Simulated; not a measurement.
**Two states of CrAgN2**

```
N Ag Cr
1.0
     0.00000    5.16249    0.00000
    -1.49028    0.86042    6.15471
     1.49028    0.86042    6.15471
N Ag Cr
4 2 2
Cartesian
  0.0000 3.4417 8.4627
  0.0000 5.1625 2.3080
  0.0000 1.7208 10.0014
  0.0000 3.4417 3.8467
  0.0000 0.0000 0.0000
  0.0000 3.4417 6.1547
  0.0000 1.7208 3.0774
  0.0000 5.1625 9.2321
```

Level: LDA, with U_eff = 2.99 eV on Cr d, V = 0.48 eV between Cr d and N p within 2.262 Å (all-electron-ortho-atomic projectors); 420 eV; 4×6×6 Γ-centred mesh; gaussian occupations (width 0.1925 eV); the program, fixed geometry.

State A: N1 down, N2 down, N3 down, N4 down, Cr7 up, Cr8 up (collinear spin). State B: Cr7 up, Cr8 down (collinear spin).

Which state is lower, and how do they differ?

State A is lower by 43.5 meV an atom at zero smearing.

| state | free energy (meV/atom) | largest moment in a small sphere (μB) | net moment (μB/cell) | gap on mesh (eV) | pressure (GPa) | largest force (eV/Å) |
| --- | --- | --- | --- | --- | --- | --- |
| A | 0.0 | 1.51 | 2.13 | metal | 2.3 | 4.03 |
| B | 43.9 | 1.22 | 0.00 | metal | 0.7 | 4.21 |

Origin: a known structure type with other elements, at an estimated volume, so it need not be a known compound. Caveats: another magnetic order, which this cell may not hold, can open a gap; the k mesh is coarse if the cell is a metal; atoms or cell far from equilibrium; wide smearing.

Timing: of two timed runs behind this (inputs of 8 atoms), the shorter needed 1.9 min of wall time and the longer 2.1 min, on one thread (processor not recorded). The program was a development build.
